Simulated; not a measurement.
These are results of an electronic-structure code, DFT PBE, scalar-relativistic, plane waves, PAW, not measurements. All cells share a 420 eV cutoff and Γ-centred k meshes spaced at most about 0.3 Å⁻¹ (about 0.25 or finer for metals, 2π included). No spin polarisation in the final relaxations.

These are static total energies at zero pressure.

Two relaxed structures of Si₃Ge:

A.

```
Si Ge
1.0
     1.69650   -2.19893    0.00000
     1.69650    2.19893    0.00000
     0.00000    0.00000    8.53173
Si Ge
3 1
Direct
  0.50000 0.50000 0.72939
  0.00000 0.00000 0.50000
  0.50000 0.50000 0.27061
  0.00000 0.00000 0.00000
```

B.

```
Si Ge
1.0
     4.00318    0.00000    0.00000
     0.00000    4.00318    0.00000
     0.00000    0.00000    4.00318
Si Ge
3 1
Direct
  0.00000 0.50000 0.50000
  0.50000 0.00000 0.50000
  0.50000 0.50000 0.00000
  0.00000 0.00000 0.00000
```

Problem. Which is lower in energy, and by how much?

Solution. A is lower, by 55 meV/atom. A has Si and Ge ordered on bcc sites, space group Cmmm (No. 65), 15.9 Å³/atom and no gap on its mesh; B has the Cu3Au (L1_2) type, space group Pm-3m (No. 221), 16.0 Å³/atom and no gap. Counting Si atoms around Ge (those within 1.25 times the shortest such distance or 1.15 times the sum of covalent radii; a plus sign parts nearer from farther groups; the shortest distance is added where it is long for a bond), A has Ge 4+4 from 2.9 Å and B has Ge 12 from 2.8 Å. Even the lower one lies +0.50 eV/atom against the reference forms of the elements (uncorrected), so neither is stable at this level. In A, Si on a site of symmetry mm2 has 2 Si at 2.59 Å, 4 Si at 2.78 Å, 2 Ge at 2.87 Å, 2 Si at 2.94 Å, 2 Ge at 3.19 Å and 2 Si at 3.39 Å; around Si on a site of symmetry mmm lie 4 Si at 2.59 Å, 4 Si at 2.78 Å, 4 Si at 2.94 Å and 2 Si at 3.39 Å; around Ge lie 4 Ge at 2.78 Å, 4 Si at 2.87 Å, 4 Si at 3.19 Å and 2 Ge at 3.39 Å. In B, around Si lie 4 Ge at 2.83 Å and 8 Si at 2.83 Å; around Ge lie 12 Si at 2.83 Å. Both come from invented guesses. A third cell relaxed alike, in P4/mmm, lies 81 meV/atom below the lower of the two.

Cells relaxed within their symmetry can be saddle points.

Both structures pay mainly for their packing, not for mixing Si with Ge. The two elements are chemically similar and form solid solutions on the diamond lattice, where four valence electrons per atom fill directional sp³ bonds. Crowded, metallic arrangements like these give up most of that bonding, which accounts for the large positive energy against the elements.

The volumes are nearly equal, so density hardly separates A from B. What differs is the spread of distances: B holds every neighbour at 2.83 Å, while A draws some Si pairs in to 2.59 Å, still stretched for a Si–Si bond. This suggests that A's distortion recovers some directional bonding. Si–Ge contacts are an unlikely cause, since A's are all longer than B's and A also places Ge atoms next to each other.

The lower P4/mmm cell shows that A is not the best arrangement even among those tried, though that gain is far too small to reach the elements. The ranking says nothing about ordering preferences in the tetrahedral alloy.

Run times: 3 of the runs behind this (PBE cell relaxation; inputs of 4 atoms) took 22 s to 8.2 min of wall time each, on one thread of Arm Neoverse V1. Launch command: `dft run input.yaml --threads 1 --pin off --max-ram 2560MiB --backend cpu --events-out ev --progress --plain --runs-dir out`. The hosts were shared, and the program was a development build.
